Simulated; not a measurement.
# Deforming GeS

```
CELL_PARAMETERS angstrom
0.00000 2.71803 2.71803
2.71803 0.00000 2.71803
2.71803 2.71803 0.00000
ATOMIC_POSITIONS crystal
Ge 0.00000 0.00000 0.00000
S 0.50000 0.50000 0.50000
```

Atoms are numbered in the order listed.

The structure comes from a relaxation in the same program, started in the rocksalt type, and has space group Fm-3m. Whether it is a known phase or the ground state wasn't checked.

All numbers below come from DFT, PBE, all-electron PAW with datasets made for the crystal, scalar-relativistic.

Sampling and basis: a Γ-centred 14×14×14 k mesh, Fermi–Dirac smearing of 0.05 eV, cutoff 200 eV (chosen by the program for this cell), no spin polarisation.

The unchanged cell is at 0.01 GPa.

Semilocal functionals give too small gaps.

x, y and z are the Cartesian axes of the cell as listed; fractional coordinates follow a strain, and an engineering shear is twice the off-diagonal strain component.

Vzz stands for the principal value of largest size of the field-gradient tensor, whatever its axis.

With equal xy, yz and zx engineering shear strains of +1.5 %: energy change +1 meV/atom; stress change (xx, yy, zz, yz, xz, xy) 0.01, 0.01, 0.01, -0.52, -0.52, -0.52 GPa, compression positive; Vzz in 10²¹ V/m²: Ge1 0 → 0.02 (η = 0.00), S2 0 → 0.53 (η = 0.00).

With z strained by +1.5 % at fixed volume: energy change +3 meV/atom; stress change (xx, yy, zz, yz, xz, xy) 1.20, 1.20, -2.16, 0.00, 0.00, 0.00 GPa, compression positive; Vzz in 10²¹ V/m²: Ge1 0 → 2.00 (η = 0.00), S2 0 → 0.14 (η = 0.00).

(1) With this change (atom 1 (Ge) moved by (0.0300, 0.0000, 0.0000) Å), what becomes of the energy and stress and forces and field gradients?

(2) What force constant does this one finite step give for Ge1 along its displacement (all its periodic images move with it)?

Results:

(1) Energy change under 1 meV/atom; stress change (xx, yy, zz, yz, xz, xy) 0.03, 0.02, 0.02, 0.00, 0.00, 0.00 GPa, compression positive; change of the force on Ge1 (0.034, 0.000, 0.000) eV/Å; Vzz in 10²¹ V/m²: Ge1 0 → -0.07 (η = 0.00), S2 0 → 0.02 (η = 0.00).

(2) k = −ΔF·u/|u|² = -1.12 eV/Å², so the force pushes the atom further, a sign of instability along this zone-centre pattern.

Run times: 4 timed runs behind this (inputs of 2 atoms) needed 10 to 17 s of wall time each, on one thread (processor not recorded). The program was a development build.
